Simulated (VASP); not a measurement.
Input of a VASP 6.6.1 run:

INCAR

```
SYSTEM = Cu16N
AGGAC = 0.0
ALGO = Fast
EDIFF = 1E-6
ENCUT = 400
GGA = MK
ISIF = 2
ISMEAR = 1
ISYM = 0
KPAR = 4
LASPH = .TRUE.
LCHARG = .FALSE.
LREAL = Auto
LUSE_VDW = .TRUE.
LWAVE = .FALSE.
NBANDS = 104
NELM = 60
PARAM1 = 0.1234
PARAM2 = 0.711357
PREC = Accurate
SIGMA = 0.1
ZAB_VDW = -1.8867
```

The input KPOINTS:

```
k-points
0
G
  6 6 1
  0 0 0
```

Contents of POSCAR:

```
Cu16N
1.0
    5.1053109602      0.0000000000      0.0000000000
    0.0000000000      5.1053109602      0.0000000000
    0.0000000000      0.0000000000     21.9150000000
Cu N
16 1
Direct
    0.2500000000      0.2500000000      0.1141000000
    0.7500000000      0.2500000000      0.1141000000
    0.2500000000      0.7500000000      0.1141000000
    0.7500000000      0.7500000000      0.1141000000
    0.0000000000      0.0000000000      0.1964000000
    0.5000000000      0.0000000000      0.1964000000
    0.0000000000      0.5000000000      0.1964000000
    0.5000000000      0.5000000000      0.1964000000
    0.2500000000      0.2500000000      0.2767000000
    0.7500000000      0.2500000000      0.2770000000
    0.2500000000      0.7500000000      0.2770000000
    0.7500000000      0.7500000000      0.2797000000
    0.9949000000      0.9949000000      0.3601000000
    0.5051000000      0.9949000000      0.3601000000
    0.9949000000      0.5051000000      0.3601000000
    0.5051000000      0.5051000000      0.3601000000
    0.2500000000      0.2500000000      0.3825000000
```

Potentials or basis: VASP PAW PBE potentials, release 64 (Cu, N).

Command:

```sh
$ cat potpaw_PBE.64/Cu/POTCAR potpaw_PBE.64/N/POTCAR > POTCAR
$ mpirun -np 4 vasp_std > vasp.out
```

Question: What does it give for the largest force?

Answer: 0.298 eV/Å.

Question: Predict the band gap on the k mesh.

Answer: None (metal or under the smearing width).

Forces in eV/Å, atoms in the order of the input:
```
Cu   0.000  0.000  0.176
Cu   0.000  0.000  0.177
Cu   0.000  0.000  0.177
Cu   0.000  0.000  0.187
Cu  -0.039 -0.039 -0.292
Cu   0.039 -0.039 -0.292
Cu  -0.039  0.039 -0.292
Cu   0.039  0.039 -0.292
Cu   0.000  0.000  0.034
Cu   0.000  0.000  0.045
Cu   0.000  0.000  0.045
Cu   0.000  0.000  0.052
Cu  -0.029 -0.029  0.081
Cu   0.029 -0.029  0.081
Cu  -0.029  0.029  0.081
Cu   0.029  0.029  0.081
N    0.000  0.000 -0.047
```

Caveat: the PAW data sets were made with another functional, which shifts forces and pressure a little; the run has no spin polarisation.

Cost: the rev-vdW-DF2 single point behind this (17 atoms in its input) took 11 min of wall time on 4 MPI ranks of Intel Xeon Platinum 8488C (Sapphire Rapids). The host was shared with other jobs.
